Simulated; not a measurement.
**ZnS: the cell at several levels of theory**

The task here is to estimate one member of a computed series from the others.

The runs shown are made with an electronic-structure code. PAW datasets, plane waves, zero pressure. No spin polarisation and no zero-point or thermal motion; the cell was built from a prototype and may be hypothetical.

### The system as given

The sheet's in-plane cell has a = 3.563 Å, b = 3.563 Å (γ = 120.0°), and its outermost atoms lie 0.40 Å apart along the normal. Zn has 3 S at 2.10 Å; S has 3 Zn at 2.10 Å.

Structure file:

```
CELL_PARAMETERS angstrom
3.56298 0.00000 0.00000
-1.78149 3.08563 0.00000
0.00000 0.00000 16.00000
ATOMIC_POSITIONS crystal
Zn 0.33333 0.66667 0.50000
S 0.66667 0.33333 0.52500
```
Periodic in the plane only; c spans the vacuum.

Set-up of the first run:

input.yaml reads:

```yaml
crystal:
  lattice:
    - [3.5629838242, 0.0, 0.0]
    - [-1.7814919121, 3.085634505, 0.0]
    - [0.0, 0.0, 16.0]
  atoms:
    - { symbol: Zn, position: [0.3333333333, 0.6666666667, 0.5] }
    - { symbol: S, position: [0.6666666667, 0.3333333333, 0.525] }
  periodic: [true, true, false]
kpoints:
  mp_grid: { grid: [12, 12, 1] }
hamiltonian:
  xc: pbe
scf:
  occupations: { method: fermi_dirac, width: 0.02 }
relax:
  f_tol: 0.005
  cell: {}
output:
  write_density: true
  write_potential: true
  elf: true
  volumetric_format: npy
```

Steps of the session up to this table: PBE: cell and atoms; Relaxing with r2SCAN; Relaxing with PBEsol; Relaxation with LDA; Relaxing with HSE06.

One of the session's tables, all rows but one given; the rest of the session is left out.

| level | a (Å) | area (Å²/atom) |
| --- | --- | --- |
| PBE | 3.884 | 6.534 |
| r2SCAN | 3.851 | 6.421 |
| PBEsol | 3.833 | 6.362 |
| LDA | ? | ? |
| HSE06 | 3.878 | 6.511 |

**Question.** Estimate the row for LDA.

As computed: a (Å): 3.793; area (Å²/atom): 6.229. In the column «a (Å)» it is the lowest.

In words: From the start to the first minimum the area moved by +18.9 %. The area runs from LDA (least) to PBE (most), a spread of 4.9 %, or 2.4 % in length if all axes shared it alike. The meshes differ: PBE 12×12×1, r2SCAN 12×12×1, PBEsol 12×12×1, LDA 12×12×1, HSE06 6×6×1.

To keep in mind: Warnings in the runs' records: band table not solved further, xc potential rough in thin density, slab cell height set.

Wall times with 2 atoms in the input: PBEsol relaxation, 20 s; r2SCAN relaxation, 23 s; LDA relaxation, 26 s; PBE relaxation, 40 s; HSE06 relaxation, 76 s. They ran on one NVIDIA H100 GPU, with 2 threads of AMD EPYC 7R13 (Zen 3). The times give a sense of scale, and aren't a controlled comparison. The hosts were shared, and the program was a development build.
